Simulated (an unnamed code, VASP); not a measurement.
# Zn: VASP beside the unnamed code

```
CELL_PARAMETERS angstrom
0.00000 2.73837 2.73837
2.73837 0.00000 2.73837
2.73837 2.73837 0.00000
ATOMIC_POSITIONS crystal
Zn 0.12500 0.12500 0.12500
Zn 0.87500 0.87500 0.87500
```

The cell was built by a generator and needn't be a form met in nature.

Alike in both runs: task relaxation of cell and atoms; functional PBE; k mesh 10 × 10 × 10; occupations fermi-dirac, width 0.1 eV; no spin polarisation.

```csv
,VASP,unnamed code
version,VASP 6.6.1,unnamed code
potentials or method,"VASP PAW PBE potentials, release 64 (Zn)","plane waves (420 eV) with PAW, scalar-relativistic"
plane-wave cutoff (eV),600,420
valence electrons in the cell,24,24
```

|  | VASP | unnamed code | unnamed code less VASP |
| --- | --- | --- | --- |
| relaxed volume (Å³/atom) | 24.90 | 24.70 | -0.199 |
| relaxed cell length with the largest relative difference (Å) | 4.130 | 4.119 | -0.0110 |
| energy change over the relaxation (meV/atom) | -88 | -83 | +5.0 |

Caveats: the volume moved by over 15 % (VASP).

How long it took:

- unnamed code: 16 s of wall time on 1 thread of an Intel Xeon Platinum 8259CL (Skylake/Cascade Lake), started by `dft run input.yaml --threads 1 --pin off --max-ram 3584MiB --backend cpu --events-out ev --progress --plain --runs-dir out`.

Each time is that of a single run on a shared host, so it is rough. The unnamed code's time covers its whole relaxation, of 5 steps. The unnamed code was a development build.
